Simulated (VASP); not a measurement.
# MgB9N9 in VASP: notebook, part 2 of 3

VASP 6.6.1. Earlier steps stand in the parts before.

### Step 3. Single point, PBE

The input, INCAR:

```
  ALGO = Fast
  EDIFF = 1E-6
  ENCUT = 520
  GGA = PE
  ISIF = 2
  ISMEAR = -1
  LASPH = True
  LCHARG = False
  LREAL = Auto
  LWAVE = False
  NBANDS = 52
  NELM = 100
  PREC = Accurate
  SIGMA = 0.05
```

The input, KPOINTS:

```
k-points
0
Gamma
  2 2 1
```

The input, POSCAR:

```
MgB9N9
1.0
    7.5300000000      0.0000000000      0.0000000000
   -3.7650000000      6.5211710000      0.0000000000
    0.0000000000      0.0000000000     13.0000000000
B N Mg
9 9 1
Direct
    0.0012885926      0.0007684203      0.0682510000
    0.0012949577      0.3342281624      0.0683706923
    0.0012631476      0.6674540508      0.0686447692
    0.3346005147      0.0007699537      0.0686336154
    0.3346198308      0.3341544026      0.0686048462
    0.3345743203      0.6674870204      0.0686474615
    0.6678294065      0.0007621331      0.0684023846
    0.6679056892      0.3341455085      0.0685718462
    0.6678881602      0.6674259884      0.0686543846
    0.2235237726      0.1119099622      0.0685155385
    0.2235100536      0.4452859770      0.0685486154
    0.2234781464      0.7785669169      0.0685740769
    0.5567785102      0.1119033683      0.0685313077
    0.5568136736      0.4452408931      0.0686320000
    0.5567663291      0.7785451417      0.0685390769
    0.8901229021      0.1119177829      0.0681559231
    0.8901418831      0.4452665020      0.0685419231
    0.8901319876      0.7785261267      0.0685170000
    0.9086941399      0.0777760620      0.3866640000
```

Potentials or basis: VASP PAW PBE potentials, release 64 (B, N, Mg).

On the command line:

```bash
$ cat potpaw_PBE.64/B/POTCAR potpaw_PBE.64/N/POTCAR potpaw_PBE.64/Mg/POTCAR > POTCAR
$ mpirun -np 1 vasp_std > vasp.out
```

OUTCAR:

```text
EDIFF = 1E-6
   ENCUT = 520
   GGA = PE
   ISIF = 2
   ISMEAR = -1
   LASPH = True
   LREAL = Auto
   NELM = 100
   PREC = Accurate

 ion  position               nearest neighbor table
   1  0.001  0.001  0.068-  10 1.45  18 1.45  16 1.45
   2  0.001  0.334  0.068-  17 1.45  11 1.45  16 1.45
   3  0.001  0.667  0.069-  17 1.45  18 1.45  12 1.45
   4  0.335  0.001  0.069-  13 1.45  12 1.45  10 1.45
   5  0.335  0.334  0.069-  14 1.45  11 1.45  10 1.45
[... 435 lines left out ...]
  Total        1.0293579      1.0236993     -0.2042251     -0.0031207     -0.0019775      0.0033252
  in kB        2.5835274      2.5693252     -0.5125731     -0.0078326     -0.0049631      0.0083456
  external PRESSURE =       1.5467599 kB  Pullay stress =       0.0000000 kB

 VOLUME and BASIS-vectors are now :
 -----------------------------------------------------------------------------
  energy-cutoff  :      520.00
  volume of cell :      638.36
      direct lattice vectors                 reciprocal lattice vectors
     7.530000000  0.000000000  0.000000000     0.132802125  0.076673346  0.000000000
    -3.765000000  6.521171000  0.000000000     0.000000000  0.153346692  0.000000000
     0.000000000  0.000000000 13.000000000     0.000000000  0.000000000  0.076923077

 POSITION                                       TOTAL-FORCE (eV/Angst)
 -----------------------------------------------------------------------------------
      0.00681      0.00501      0.88726        -0.005249      0.000623      0.028916
     -1.24862      2.17956      0.88882         0.001409     -0.009636      0.008441
     -2.50345      4.35258      0.89238         0.002997      0.001070     -0.012347
      2.51664      0.00502      0.89224        -0.004630      0.001250     -0.010891
      1.26160      2.17908      0.89186        -0.003312     -0.002641     -0.003702
      0.00626      4.35280      0.89242         0.001861     -0.003816     -0.009916
[... 11 lines left out ...]
      3.77154      5.07690      0.89072        -0.007067      0.014444     -0.000972
      6.54964      0.50719      5.02663         0.000583     -0.000491     -0.005363
 -----------------------------------------------------------------------------------
    total drift:                                0.003686      0.001166      0.001644

  FREE ENERGIE OF THE ION-ELECTRON SYSTEM (eV)
  ---------------------------------------------------
  free  energy   TOTEN  =      -158.4391394369 eV

  energy  without entropy=     -158.4391394368  energy(sigma->0) =     -158.43913944
```

OSZICAR:

```text
N       E                     dE             d eps       ncg     rms          rms(c)
DAV:   1     0.655966723918E+03    0.65597E+03   -0.28812E+04   424   0.111E+03
DAV:   2    -0.552127672066E+02   -0.71118E+03   -0.68854E+03   636   0.267E+02
DAV:   3    -0.171705183172E+03   -0.11649E+03   -0.11566E+03   488   0.120E+02
[... 13 lines left out ...]
RMM:  17    -0.158439111108E+03   -0.26110E-03   -0.26449E-04   530   0.374E-02    0.127E-02
RMM:  18    -0.158439119372E+03   -0.82635E-05   -0.10714E-04   522   0.218E-02    0.489E-03
RMM:  19    -0.158439137173E+03   -0.17801E-04   -0.45545E-05   528   0.145E-02    0.261E-03
RMM:  20    -0.158439138491E+03   -0.13174E-05   -0.14776E-05   413   0.731E-03    0.180E-03
RMM:  21    -0.158439139437E+03   -0.94614E-06   -0.50848E-06   373   0.328E-03
   1 F= -.15843914E+03 E0= -.15843914E+03  d E =-.237107E-10
```

stdout:

```text
POSCAR found type information on POSCAR B N Mg
 POSCAR found :  3 types and      19 ions
 scaLAPACK will be used
 LDA part: xc-table for (Slater+PW92), standard interpolation
 POSCAR, INCAR and KPOINTS ok, starting setup
 FFT: planning ... GRIDC
 FFT: planning ... GRID_SOFT
 FFT: planning ... GRID
 WAVECAR not read
 entering main loop
```

It took 2.6 min on 1 thread of Intel Xeon 6975P-C (Granite Rapids), shared host; peak memory 0.67 GiB.

What came out:

* Free energy: -158.4391 eV
* Largest force: 0.029 eV/Å
* Band gap on the k mesh: 2.93 eV, direct

Forces on the atoms (eV/Å):
```
B   -0.005  0.001  0.029
B    0.001 -0.010  0.008
B    0.003  0.001 -0.012
B   -0.005  0.001 -0.011
B   -0.003 -0.003 -0.004
B    0.002 -0.004 -0.010
B    0.007  0.003  0.001
B    0.007 -0.004  0.002
B    0.000  0.005 -0.013
N   -0.015 -0.001 -0.005
N   -0.004 -0.012  0.002
N   -0.005  0.001  0.012
N    0.009  0.003  0.003
N   -0.003  0.000  0.006
N    0.008  0.010  0.008
N    0.006  0.000 -0.012
N    0.002 -0.007  0.002
N   -0.007  0.014 -0.001
Mg   0.001  0.000 -0.005
```

Levels at points of the mesh, in eV from the valence-band top:
```tsv
k point	band 33	band 34	band 35	band 36	band 37	band 38	band 39	band 40	band 41	band 42
(0.00, 0.00, 0.00)	-2.51	-2.51	-1.16	-1.16	-0.09	3.18	3.50	3.51	3.72	3.72
(0.50, 0.00, 0.00)	-2.22	-2.22	-2.22	-2.06	0.00	2.93	3.42	3.54	3.62	4.29
(0.00, 0.50, 0.00)	-2.22	-2.22	-2.22	-2.06	0.00	2.93	3.42	3.54	3.62	4.30
(0.50, 0.50, 0.00)	-2.22	-2.22	-2.22	-2.06	0.00	2.93	3.42	3.54	3.63	4.29
```

Caveat: the k mesh is coarse (spacing up to 0.48 Å⁻¹), so the values aren't converged.

### Step 4. Single point, PBE

The input, INCAR:

```
SYSTEM = MgB9N9
ALGO = Fast
EDIFF = 1E-6
ENCUT = 520
GGA = PE
ISIF = 2
ISMEAR = -1
LASPH = .TRUE.
LCHARG = .FALSE.
LREAL = Auto
LWAVE = .FALSE.
NBANDS = 52
NELM = 100
PREC = Accurate
SIGMA = 0.05
```

The input, KPOINTS:

```
k-points
0
G
  2 2 1
  0 0 0
```

The input, POSCAR:

```
MgB9N9
1.0
    7.5300000000      0.0000000000      0.0000000000
   -3.7650000000      6.5211710000      0.0000000000
    0.0000000000      0.0000000000     13.0000000000
B N Mg
9 9 1
Direct
    0.0014193088      0.0005836375      0.0681003846
    0.0014223513      0.3340502802      0.0682070769
    0.0013923582      0.6672864429      0.0685273846
    0.3347499725      0.0005883913      0.0685157692
    0.3347702091      0.3339895549      0.0684664615
    0.3347265472      0.6673349004      0.0685211538
    0.6679433005      0.0005710631      0.0683203077
    0.6680416056      0.3339759071      0.0684495385
    0.6680248664      0.6672513265      0.0685494615
    0.2236711877      0.1117296265      0.0683833846
    0.2236622229      0.4451300234      0.0684133077
    0.2236186998      0.7783951686      0.0684368462
    0.5569128095      0.1117254861      0.0684007692
    0.5569603430      0.4450742052      0.0685013846
    0.5568989581      0.7783671062      0.0684046923
    0.8902361771      0.1117244127      0.0680571538
    0.8902720755      0.4451016543      0.0684185385
    0.8902574669      0.7783375102      0.0683990769
    0.9479121536      0.1225847321      0.3889277692
```

On the command line:

```bash
$ cat potpaw_PBE.64/B/POTCAR potpaw_PBE.64/N/POTCAR potpaw_PBE.64/Mg/POTCAR > POTCAR
$ mpirun -np 1 vasp_std > vasp.out
```

It took 2.7 min on 1 thread of Intel Xeon 6975P-C (Granite Rapids), shared host; peak memory 0.67 GiB.

Results (log left out):

- Free energy: -158.4390 eV
- Largest force: 0.036 eV/Å
- Band gap on the k mesh: 2.93 eV, direct

Forces on the atoms (eV/Å):
```
B   -0.006  0.003  0.035
B    0.003 -0.011  0.019
B    0.005  0.001 -0.014
B   -0.009  0.002 -0.014
B   -0.005 -0.006 -0.002
B    0.002 -0.007 -0.012
B    0.011  0.005 -0.007
B    0.008 -0.006  0.001
B    0.000  0.007 -0.018
N   -0.019  0.001 -0.007
N   -0.007 -0.016 -0.001
N   -0.006  0.001  0.014
N    0.010  0.005  0.007
N   -0.005 -0.002  0.008
N    0.009  0.009  0.014
N    0.010  0.004 -0.015
N    0.006 -0.010 -0.001
N   -0.006  0.019 -0.001
Mg   0.000  0.000 -0.007
```

Levels at points of the mesh, in eV from the valence-band top:
| k point | band 34 | band 35 | band 36 | band 37 | band 38 | band 39 | band 40 | band 41 |
| --- | --- | --- | --- | --- | --- | --- | --- | --- |
| (0.00, 0.00, 0.00) | -2.50 | -1.16 | -1.15 | -0.09 | 3.18 | 3.50 | 3.51 | 3.72 |
| (0.50, 0.00, 0.00) | -2.22 | -2.22 | -2.05 | 0.00 | 2.93 | 3.42 | 3.54 | 3.63 |
| (0.00, 0.50, 0.00) | -2.22 | -2.22 | -2.05 | 0.00 | 2.93 | 3.42 | 3.54 | 3.63 |
| (0.50, 0.50, 0.00) | -2.22 | -2.22 | -2.05 | 0.00 | 2.93 | 3.42 | 3.54 | 3.63 |

Caveat: the k mesh is coarse (spacing up to 0.48 Å⁻¹), so the values aren't converged.

### Step 5. Single point, PBE

The input, INCAR:

```
SYSTEM = MgB9N9
  PREC = Accurate
  ENCUT = 520
  EDIFF = 1E-7
  ISMEAR = -1
  SIGMA = 0.05
  LREAL = Auto
  LASPH = .True.
  NELM = 100
  ALGO = Fast
  ISIF = 2
  LWAVE = .False.
  LCHARG = .False.
  GGA = PE
  NBANDS = 52
```

The input, KPOINTS:

```
regular mesh
0
Gamma
  2 2 1
  0 0 0
```

The input, POSCAR:

```
MgB9N9
1.0
    7.5300000000      0.0000000000      0.0000000000
   -3.7650000000      6.5211710000      0.0000000000
    0.0000000000      0.0000000000     13.0000000000
B N Mg
9 9 1
Direct
    0.0014131370      0.0004825820      0.0680787692
    0.0014141188      0.3339432442      0.0681305385
    0.0013891029      0.6671991886      0.0684865385
    0.3347670726      0.0004897893      0.0684771538
    0.3347859636      0.3338986204      0.0683827692
    0.3347516312      0.6672652810      0.0684692308
    0.6679442944      0.0004689342      0.0683337692
    0.6680488292      0.3338825190      0.0684163846
    0.6680398461      0.6671646856      0.0685166154
    0.2236778607      0.1116250440      0.0683259231
    0.2236783281      0.4450482896      0.0683330769
    0.2236286165      0.7783053074      0.0683929231
    0.5569241374      0.1116259641      0.0683664615
    0.5569795573      0.4449883311      0.0684518462
    0.5569147607      0.7782818454      0.0683671538
    0.8902248832      0.1116123163      0.0680564615
    0.8902713625      0.4450107197      0.0683766154
    0.8902583311      0.7782433554      0.0683728462
    0.9894473913      0.1659317015      0.3896650769
```

On the command line:

```bash
$ cat potpaw_PBE.64/B/POTCAR potpaw_PBE.64/N/POTCAR potpaw_PBE.64/Mg/POTCAR > POTCAR
$ mpirun -np 1 vasp_std > vasp.out
```

Run time: 2.8 min. Hardware: 1 thread of Intel Xeon 6975P-C (Granite Rapids), shared host; peak memory 0.67 GiB.

It converged, with:

- Free energy: -158.4391 eV
- Largest force: 0.034 eV/Å
- Band gap on the k mesh: 2.93 eV, direct

Forces in eV/Å, atoms in the order of the input:
```
B   -0.005  0.004  0.034
B    0.005 -0.010  0.027
B    0.008  0.000 -0.014
B   -0.011  0.004 -0.016
B   -0.005 -0.007  0.002
B    0.001 -0.011 -0.014
B    0.012  0.007 -0.013
B    0.008 -0.007  0.000
B   -0.002  0.006 -0.019
N   -0.020  0.005 -0.007
N   -0.009 -0.019 -0.004
N   -0.008 -0.001  0.015
N    0.008  0.008  0.010
N   -0.007 -0.004  0.008
N    0.008  0.006  0.017
N    0.012  0.009 -0.015
N    0.008 -0.010 -0.003
N   -0.005  0.019  0.000
Mg   0.000  0.001 -0.008
```

Levels at points of the mesh, in eV from the valence-band top:
| k point | band 35 | band 36 | band 37 | band 38 | band 39 | band 40 |
| --- | --- | --- | --- | --- | --- | --- |
| (0.00, 0.00, 0.00) | -1.15 | -1.15 | -0.09 | 3.18 | 3.50 | 3.52 |
| (0.50, 0.00, 0.00) | -2.21 | -2.05 | 0.00 | 2.93 | 3.41 | 3.54 |
| (0.00, 0.50, 0.00) | -2.21 | -2.05 | 0.00 | 2.93 | 3.41 | 3.55 |
| (0.50, 0.50, 0.00) | -2.21 | -2.05 | 0.00 | 2.93 | 3.42 | 3.55 |

Caveat: the k mesh is coarse (spacing up to 0.48 Å⁻¹), so the values aren't converged.

[end of part 2 of 3]
